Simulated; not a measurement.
# Computed properties of ZnF₂ (2H monolayer)

All numbers come from an electronic-structure code. Note: simulated data, non-magnetic, for a generated structure that need not be the stable one.

The cell is ZnF₂ (2H monolayer); cell and atoms were relaxed with r2SCAN. The sheet's in-plane cell has a = 2.944 Å, b = 2.944 Å (γ = 120.0°), and its outermost atoms lie 2.34 Å apart along the normal. Around Zn lie 6 F at 2.06 Å; around F lie 3 Zn at 2.06 Å.

Relaxed lattice by functional, symmetry kept:

| functional | k mesh | a (Å) | thickness (Å) |
| --- | --- | --- | --- |
| PBE | 12×12×1 | 3.002 | 2.37 |
| r2SCAN | 12×12×1 | 2.944 | 2.34 |
| PBEsol | 12×12×1 | 2.943 | 2.36 |
| LDA | 12×12×1 | 2.893 | 2.33 |
| HSE06 | 6×6×1 | 2.976 | 2.32 |

Gaps on the r2SCAN cell, each the least over its mesh and the special points:

| level | k mesh | gap (eV) | kind | edges | least direct gap (eV) | rough cost |
| --- | --- | --- | --- | --- | --- | --- |
| LDA | 12×12×1 | 3.74 | indirect | (0.188, 0.396, 0) → Γ | 4.09 | 17 core-seconds |
| r2SCAN | 12×12×1 | 4.56 | indirect | M–K (0.50) → Γ | 4.90 | 60 core-seconds |
| r2SCANh | 9×9×1 | 5.67 | indirect | K → Γ | 6.01 | 17 core-minutes |
| HSE06 | 9×9×1 | 6.11 | indirect | K → Γ | 6.45 | 12 core-minutes |
| PBE0 | 9×9×1 | 6.87 | indirect | K → Γ | 7.20 | 12 core-minutes |

Wave cutoffs: 420 eV, 500 eV (r2SCAN, r2SCANh).
Points off the special ones are mesh points or PBE's searched band edges, reused at the other levels. PBE's own run along the path (3.89 eV) came before the search for the edges and missed one, so it isn't listed. Set aside, since their points miss a band edge that the other levels read or their mesh is too coarse: LC-ωPBE.
Costs come from shared machines and give only the order. The runs had 4 threads of Arm Neoverse N1, with other jobs on the host.

HSE06 gives an indirect gap of 6.11 eV, from K to Γ; the least direct gap is 6.45 eV at Γ.

Among these functionals the gap stays indirect.

Coordinates of k points refer to the reciprocal vectors of the primitive cell of the runs.

The meshes of the hybrids are coarse, so their gaps aren't converged to the digits shown.
